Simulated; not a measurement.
How an unstable InP2 structure lowers its energy

Theory: DFT PBE, scalar-relativistic, plane waves, PAW. Settings: cutoff 420 eV, Γ-centred meshes no coarser than 0.19 Å⁻¹ for metals and 0.3 Å⁻¹ for insulators (2π included), Gaussian smearing.

The start was the beta-cristobalite type (Fd-3m, No. 227), relaxed within its symmetry. A cell of 6 atoms (1 times the primitive one) was then disturbed at random, relaxed without symmetry and relaxed once more on a fine mesh. For metals, differences of a few meV/atom aren't resolved.

Before:

```
In P
1.0
     0.00000    5.76497    5.76497
     5.76497    0.00000    5.76497
     5.76497    5.76497    0.00000
In P
2 4
Direct
  0.50000 0.50000 0.50000
  0.75000 0.75000 0.75000
  0.62500 0.62500 0.62500
  0.12500 0.62500 0.62500
  0.62500 0.62500 0.12500
  0.62500 0.12500 0.62500
```

After:

```
In P
1.0
     4.32097   -3.79268    0.00000
     4.32097    3.79268    0.00000
    -3.67021    0.00000    4.38524
In P
2 4
Direct
  0.95381 0.46731 0.04600
  0.46731 0.95381 0.04600
  0.97798 0.97798 0.97757
  0.99376 0.99376 0.37548
  0.63895 0.63895 0.64765
  0.46861 0.46861 0.15716
```

Q: Is this a distortion of the same structure or a reconstruction, and what lowers the energy?

A: A reconstruction, from Fd-3m (No. 227) to Cm (No. 8). Each In has on average 6 P contacts in place of 4, longer on average (2.50 → 2.83 Å); P–P bonds form, at 2.18 Å; the metal becomes a semiconductor on the mesh (0.60 eV).

Q: What does it gain?

A: 1433 meV/atom, with the volume going from 63.87 to 23.96 Å³/atom. Against the elements the energy goes from 1.49 to 0.06 eV/atom, so the compound stays hypothetical.

Cost: 4 runs of about 9.5 core-minutes in all, on AMD EPYC 9R45 (Zen 5) (shared hosts).